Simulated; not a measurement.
**GaN, a known structure type with other elements, at an estimated volume**

```
CELL_PARAMETERS angstrom
1.52795 2.78729 -0.07441
-1.60021 2.82901 -0.05345
-0.03405 -0.11993 5.26467
ATOMIC_POSITIONS crystal
Ga 0.16746 0.41293 0.98272
Ga 0.64745 0.68297 0.51885
N 0.32477 0.36193 0.40563
N 0.62957 0.68741 0.85018
```

The numbers come from plane-wave PAW DFT: PBE, no spin polarisation, 420 eV, 7×6×4 (shifted by 0, 0, 0.5 steps) k points, gaussian occupations (width 0.0162 eV). Nothing was relaxed.

- Formation energy: 0.18 eV an atom against the elements' usual phases (free molecules for gases, crystals otherwise, with no correction for O₂ or N₂), so at this geometry it isn't bound against them. Relaxing would lower it.
- Electronic structure: The gap on the k mesh is 1.67 eV; the mesh may miss the band edges, so the true gap of this level can be smaller.
- Band edges: Within 0.7 eV of the edges, the states project mainly on N p (90 %) below the gap and on Ga s (31 %), N s (31 %) and N p (25 %) above it.
- Forces: The largest is on Ga1: 11.75 eV/Å, components (9.01, 5.15, 5.51). It makes 177° with the line to a nearest neighbour, N4 at 1.59 Å, pointing away from it.
- Contacts: Ga–N at 1.59 Å: least valence density 1.48 e/Å³ and ELF 0.52 there. Both are smooth PAW fields, read partly inside the augmentation spheres.
- Stress: The pressure is 24.8 GPa (compression positive), so with the atoms held at these fractions the cell would first expand; the forces are large, so a full relaxation may end otherwise. The principal stresses 0.0, 13.0, 61.3 GPa differ, so its shape would change too.
- Charges: Bader charges in e: Ga +1.50 to +1.60, N -1.55. In the mean Ga gives up most and N takes most.

Origin: a known structure type with other elements, at an estimated volume, so it need not be a known compound. Caveats: an odd or shifted mesh can miss the band edges, so this level's true gap may be smaller; atoms or cell far from equilibrium.

Time and hardware: the run behind this (4 atoms in its input) took 67 s of wall time on one thread (processor not recorded). The program was a development build.
